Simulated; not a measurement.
All numbers below come from an electronic-structure code, DFT PBE, scalar-relativistic, plane waves, PAW. All cells share a 420 eV cutoff and Γ-centred k meshes spaced at most about 0.3 Å⁻¹ (about 0.25 or finer for metals, 2π included). No spin polarisation.

Temperature and zero-point effects are left out.

Compare these two cells of Be₄ZnSe, each relaxed at this level.

A.

```xyz
6
Lattice="3.2394 -1.8580 0.0000 3.2394 1.8580 0.0000 -0.0650 0.0000 6.5681" Properties=species:S:1:pos:R:3 pbc="T T T"
Be    4.0435    0.0000    1.3138
Be    1.6694    0.0000    2.6822
Be    1.6910    0.0000    4.7127
Be    3.8647    0.0000    3.5616
Zn    6.0080    0.0000    3.7639
Se    1.9143    0.0000    0.3863
```

B.

```xyz
6
Lattice="3.7898 0.0000 0.0000 -1.8949 3.2820 0.0000 0.0000 0.0000 6.5637" Properties=species:S:1:pos:R:3 pbc="T T T"
Be    1.8949    1.0940    1.2494
Be    1.8949    1.0940    5.3143
Be    0.0000    2.1880    3.2818
Be    1.8949    1.0940    3.2818
Zn    0.0000    0.0000    3.2818
Se    0.0000    0.0000    0.0000
```

Question: Which would you expect to be lower, and how large is the difference?

Answer: A is lower, by 227 meV/atom. A has space group Cm (No. 8), 13.2 Å³/atom and no gap on its mesh; B has space group P-6m2 (No. 187), 13.6 Å³/atom and no gap. Counting Be or Zn atoms around Se (for each partner element, those within 1.25 times its shortest distance or 1.15 times the sum of covalent radii, where it is the nearest in units of that sum or under 1.3), A has Se 5 and B has Se 6. The denser one is the lower, and pressure would at first widen the difference. Even the lower one lies +0.05 eV/atom against the reference forms of the elements (uncorrected), so neither is stable at this level. In A, around Be on its first site lie 1 Be at 2.25 Å, 3 Se at 2.32–2.35 Å, 2 Be at 2.46 Å and 1 Be at 2.74 Å; around Zn lie 3 Be at 2.15–2.17 Å and 6 Be at 2.35–2.41 Å; around Se lie 5 Be at 2.25–2.35 Å; 3 more sites not described. In B, Be on a site of symmetry 3m has 1 Be at 2.03 Å, 1 Be at 2.50 Å and 3 Se at 2.52 Å; Zn has 6 Be at 2.19 Å; Se has 6 Be at 2.52 Å; 2 more sites not described. Both come from invented guesses.

Cells relaxed within their symmetry can be saddle points.
